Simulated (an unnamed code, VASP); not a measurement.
**Al in VASP and in the unnamed code**

```
Al
1.0
     2.13587    0.00000    0.00000
    -1.06794    1.84972    0.00000
     0.00000    0.00000    2.04355
Al
1
Direct
  0.00000 0.00000 0.00000
```

Change from the starting cell: volume scaled by 0.43, LAPW.

Alike in both runs: task single point; functional PBE; k mesh 16 × 16 × 15; occupations fermi-dirac, width 0.08 eV; no spin polarisation.

|  | VASP | unnamed code |
| --- | --- | --- |
| version | VASP 6.6.1 | unnamed code |
| potentials or method | VASP PAW PBE potentials, release 64 (Al), cutoff 520 eV | all-electron LAPW, scalar-relativistic |

```tsv
	VASP	unnamed code	unnamed code less VASP
pressure (GPa)	280.9	278.3	-2.56
largest component of the traceless stress (GPa)	0.60	0.34	-0.265
```

The unnamed code ran all-electron here, so the differences hold the error of VASP's frozen core and of both bases.

Caveats: the cell as given lies far from equilibrium; so large a pressure means that the cell lies far from this level's equilibrium, or that cutoff or potentials fall short (VASP).

How long it took:

|  | VASP | unnamed code |
| --- | --- | --- |
| wall time | not given | 9.5 s |
| run on | 1 core | 1 thread |
| processor | Intel Xeon Platinum 8559C (Emerald Rapids) | Arm Neoverse V1 |
| launch command | `mpirun -np 1 vasp_std > vasp.out` | `dft run input.yaml --threads 1 --pin off --max-ram 2048MiB --backend cpu --events-out ev --progress --plain --runs-dir out` |

Each time is that of a single run on a host shared with other jobs, which can slow it. A time includes anything else that the run computed. The unnamed code was a development build.
